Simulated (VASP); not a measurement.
**BP (strained wurtzite): one r²SCAN single-point calculation in two programs**

```
B P
1.0
     3.19081    0.00000    0.00000
    -1.59541    2.76333    0.00000
     0.00000    0.00000    5.40128
B P
2 2
Direct
  0.33333 0.66667 0.00091
  0.66667 0.33333 0.50091
  0.33333 0.66667 0.37409
  0.66667 0.33333 0.87409
```

Datasets and cutoffs are each program's own. VASP's cell holds 16 valence electrons and the unnamed code's 16. The unnamed code's stress includes a Pulay correction; VASP's doesn't.

Cutoffs: 520 eV in VASP, 500 eV in the unnamed code. k meshes: 12×12×6 and 12×12×6.

```
                               VASP   unnamed
gap between bands v and c   1.24 eV   1.22 eV
         least direct gap   3.01 eV   2.97 eV
                 pressure  -3.7 GPa  -3.2 GPa
```

Band v is the last that the valence electrons fill when counted band by band, and c is the next. Levels in eV from the top of v, the unnamed code:

| point | v−1 | v | c | c+1 |
| --- | --- | --- | --- | --- |
| Γ | 0.00 | 0.00 | 2.97 | 3.03 |
| M | -4.32 | -2.22 | 1.52 | 3.94 |
| K | -5.14 | -5.09 | 1.22 | 7.41 |
| A | -1.26 | -1.26 | 4.12 | 4.12 |
| L | -3.55 | -3.55 | 2.38 | 2.38 |
| H | -3.10 | -3.10 | 3.19 | 3.19 |

VASP:

```tsv
point	v−1	v	c	c+1
Γ	0.00	0.00	3.01	3.06
M	-4.31	-2.21	1.55	3.98
K	-5.14	-5.08	1.24	7.46
A	-1.25	-1.25	4.16	4.16
L	-3.54	-3.54	2.40	2.40
H	-3.10	-3.10	3.22	3.22
```

The r2SCAN single point behind this (4 atoms in its input) took 2.1 min on one MPI rank of Intel Xeon Platinum 8488C. The command was `mpirun -np 1 vasp_std`. The host was shared with other jobs.
